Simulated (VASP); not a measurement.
# Al₂Pt: kinetic-energy density

Al₂Pt, Fm-3m (no. 225), 3 atoms in the cell. PBE; PAW potentials Pt, Al (PBE set).

## Input

INCAR:
```
SYSTEM = Al2Pt
ALGO = Normal
EDIFF = 1E-7
ENCUT = 520
ISIF = 2
ISMEAR = 1
LASPH = .TRUE.
LCHARG = .TRUE.
LREAL = .FALSE.
LTAU = .TRUE.
LWAVE = .FALSE.
NELM = 100
PREC = Accurate
SIGMA = 0.1
```

KPOINTS:
```
k-points
0
Gamma
  7 7 7
```

POSCAR:
```
Al2Pt
1.0
    0.0000000000      2.9550000000      2.9550000000
    2.9550000000      0.0000000000      2.9550000000
    2.9550000000      2.9550000000      0.0000000000
Pt Al
1 2
Direct
    0.0000000000      0.0000000000      0.0000000000
    0.7500000000      0.7500000000      0.7500000000
    0.2500000000      0.2500000000      0.2500000000
```

Commands:
```
cat potpaw_PBE.64/Pt/POTCAR potpaw_PBE.64/Al/POTCAR > POTCAR
mpirun -np 1 vasp_std > vasp.out
```

## Result

- Kinetic energy of the pseudo orbitals (eV): 263.18

VASP 6.6.1 took 6.9 s on 1 core (Intel Xeon 6975P-C (Granite Rapids)), a shared host.
